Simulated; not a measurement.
Input

```yaml
crystal:
  lattice:
    - [-1.5445376476, 1.6116980576, 1.1823199777]
    - [1.6116980576, -1.5445376476, 1.1823199777]
    - [2.6893820495, 2.6893820495, -1.0593155637]
  atoms:
    - { symbol: Ni, position: [0.0077243026, 0.9922756974, 0.0], spin: 0.762 }
    - { symbol: Ni, position: [0.7422756974, 0.2577243026, 0.5], spin: 0.762 }
hamiltonian:
  xc: r2scan
  pseudopotentials:
    kind: paw
    paw:
      Ni: "pseudopotentials/Ni.paw"
basis:
  ecutwfc: 500
  fft_grid_basis: typed
kpoints:
  mp_grid: { grid: [17, 17, 9], shift: [0, 0, 0] }
magnetization:
  spin_polarized: true
scf:
  occupations: { method: fermi_dirac, width: 0.05 }
  lower_state_search: "off"
output:
  stress: true
  write_density: true
  write_potential: true
  elf: true
  volumetric_format: npy
```

Terminal output

```
Engine: dft, x86_64-unknown-linux-gnu
Pseudopotentials: kind: paw
Pseudopotential: Ni, paw, valence charge 18, recommended cutoff 500 eV (meta_gga) 
Functional definition: r2SCAN
  parameter k0 = 0.174
  parameter k1 = 0.065
  parameter a1 = 4.9479
  exchange = r2scan_x(k0 = k0, k1 = k1, a1 = a1)
  correlation = r2scan_c
Crystal: 2 atoms, lattice volume = 20.296 Å³
Basis set: ecut = 500 eV, 523 PW (Γ), exchange–correlation on 80×80×120 points (64 copies of the dense FFT grid, shifted against one another)
Bands: 23, of which v1, the nominal top of the filled ones, is band 18 counted from 1 (17 counted from 0)
Symmetry: 4 space group operations
Space group: C2/c (ITA 15), of the structure as read, at distance tolerance 2.7e-5 Å
Magnetic group: BNS 15.85 (UNI 92), of the structure as read, at distance tolerance 2.7e-5 Å
k-points: 693 of 2601
Non-local potential: Ni, projectors of the file, l = 0: 3, l = 1: 2, l = 2: 3, l = 3: 1
PAW form: soft (Blöchl's): semilocal exchange-correlation on the pseudo side does not see the compensation charge
PAW frozen core: Ni, regenerated for the run's functional (the file was generated under x = pbe(κ = 0.804, μ = 0.2195149727645171), c = pbe(β = 0.06672455060314922))
PAW one-centre angular grid: Ni, 590 points (default); XC on 160 Gauss nodes
Initial density: superposition of atomic densities (chi_scale 0.1, normalization cell)
Starting moments: Σ|m| = 1.524 μB on 2 of 2 sites
Initial wavefunctions: pseudopotential atomic-orbital guess
Functional: x = r2scan, c = r2scan; τ floored in thin density (d = 2e-4 eV/Å³)
iter 1 solved again at ethr=4.99e-4 eV; its pass at ethr=3.10e-3 eV (dr2=1.80e-1 eV) is discarded
SCF iter   1: F=-11690.175151 eV  HF=-11689.980491 eV  |F-HF|=1.95e-1  |Δ(HF+E_count)|=         —  Δρ=2.91e-2 (↑2.91e-2 ↓2.11e-2)  dr2=1.79e-1  dr2_τ=1.69e-2  dr2_m=2.57e-2  M=1.300 μB ∫|m|=1.368 μB  β_m=0.30  ethr=4.99e-4  ⟨swp⟩=1.0  Hψ=177635  notcnv=0
SCF iter   2: F=-11690.226087 eV  HF=-11690.186734 eV  |F-HF|=3.94e-2  |Δ(HF+E_count)|=   2.06e-1  Δρ=2.15e-2 (↑2.15e-2 ↓1.43e-2)  dr2=9.16e-2  dr2_τ=8.17e-4  dr2_m=1.71e-2  M=1.294 μB ∫|m|=1.392 μB  β_m=0.30  ethr=4.97e-4  ⟨swp⟩=3.7  Hψ=68023  notcnv=0  κ⁻¹=1.0e0(r=1)
SCF iter   3: F=-11690.240453 eV  HF=-11690.236866 eV  |F-HF|=3.59e-3  |Δ(HF+E_count)|=   5.01e-2  Δρ=1.29e-2 (↑5.77e-3 ↓1.29e-2)  dr2=6.29e-3  dr2_τ=3.55e-4  dr2_m=1.37e-2  M=1.304 μB ∫|m|=1.429 μB  β_m=1.00  ethr=2.54e-4  ⟨swp⟩=3.4  Hψ=72228  notcnv=0  κ⁻¹=2.0e-3(r=2)
SCF iter   4: F=-11690.255147 eV  HF=-11690.243197 eV  |F-HF|=1.19e-2  |Δ(HF+E_count)|=   6.33e-3  Δρ=8.81e-3 (↑8.81e-3 ↓3.58e-3)  dr2=1.45e-2  dr2_τ=4.89e-5  dr2_m=2.37e-3  M=1.286 μB ∫|m|=1.486 μB  β_m=1.00  ethr=1.75e-5  ⟨swp⟩=3.0  Hψ=78314  notcnv=0  κ⁻¹=1.5e-3(r=3)
SCF iter   5: F=-11690.260218 eV  HF=-11690.244757 eV  |F-HF|=1.55e-2  |Δ(HF+E_count)|=   1.56e-3  Δρ=3.77e-3 (↑3.77e-3 ↓9.35e-4)  dr2=1.21e-3  dr2_τ=1.01e-5  dr2_m=8.91e-4  M=1.291 μB ∫|m|=1.518 μB  β_m=1.00  ethr=1.75e-5  ⟨swp⟩=1.5  Hψ=51710  notcnv=0  κ⁻¹=1.3e-4(r=4)
SCF iter   6: F=-11690.263764 eV  HF=-11690.250240 eV  |F-HF|=1.35e-2  |Δ(HF+E_count)|=   5.48e-3  Δρ=2.30e-3 (↑8.58e-4 ↓2.30e-3)  dr2=2.29e-4  dr2_τ=4.72e-6  dr2_m=4.39e-4  M=1.301 μB ∫|m|=1.538 μB  β_m=1.00  ethr=3.36e-6  ⟨swp⟩=2.0  Hψ=61473  notcnv=0  defer=3  κ⁻¹=2.5e-5(r=5)
SCF iter   7: F=-11690.264315 eV  HF=-11690.254417 eV  |F-HF|=9.90e-3  |Δ(HF+E_count)|=   4.18e-3  Δρ=1.66e-3 (↑3.98e-4 ↓1.66e-3)  dr2=2.20e-4  dr2_τ=1.07e-6  dr2_m=1.43e-4  M=1.307 μB ∫|m|=1.550 μB  β_m=1.00  ethr=6.36e-7  ⟨swp⟩=2.0  Hψ=59223  notcnv=0  defer=3  κ⁻¹=7.6e-7(r=6)
SCF iter   8: F=-11690.264756 eV  HF=-11690.258583 eV  |F-HF|=6.17e-3  |Δ(HF+E_count)|=   4.17e-3  Δρ=1.88e-3 (↑5.74e-4 ↓1.88e-3)  dr2=4.36e-4  dr2_τ=1.59e-6  dr2_m=1.25e-4  M=1.313 μB ∫|m|=1.561 μB  β_m=1.20  ethr=6.10e-7  ⟨swp⟩=2.0  Hψ=62437  notcnv=0  defer=3
Mixer restart at iter 8: flushing history
spin-set hold released at iteration 8 (site moments contracting): the magnetisation degrees of freedom join the quasi-Newton model from the next iteration; the mixer history was flushed
SCF iter   9: F=-11690.265062 eV  HF=-11690.260653 eV  |F-HF|=4.41e-3  |Δ(HF+E_count)|=   2.07e-3  Δρ=1.01e-3 (↑4.66e-4 ↓1.01e-3)  dr2=9.76e-5  dr2_τ=1.43e-6  dr2_m=3.62e-5  M=1.316 μB ∫|m|=1.569 μB  β_m=1.20  ethr=6.10e-7  ⟨swp⟩=2.0  Hψ=47179  notcnv=0  defer=3  κ⁻¹=1.0e0(r=1)
SCF iter  10: F=-11690.265397 eV  HF=-11690.263596 eV  |F-HF|=1.80e-3  |Δ(HF+E_count)|=   2.94e-3  Δρ=9.95e-4 (↑3.44e-4 ↓9.95e-4)  dr2=1.03e-4  dr2_τ=3.93e-7  dr2_m=4.10e-5  M=1.324 μB ∫|m|=1.582 μB  β_m=1.20  ethr=2.71e-7  ⟨swp⟩=2.0  Hψ=56931  notcnv=0  defer=3  κ⁻¹=3.9e-2(r=2)
Error: SIGTERM received: cancelled by the caller after 10 completed SCF iterations
```

The run was cut off at its time limit.

Run time: the r2SCAN equation of state behind this (2 atoms in its input) was stopped at its time limit after 1.8 min of wall time on one thread of Intel Xeon Platinum 8259CL (Skylake/Cascade Lake). The command was `dft run input.yaml --threads 1 --pin off --max-ram 3584MiB --backend cpu --events-out ev --progress --plain --runs-dir out`. The host was shared, so the time is rough. The program was a development build.
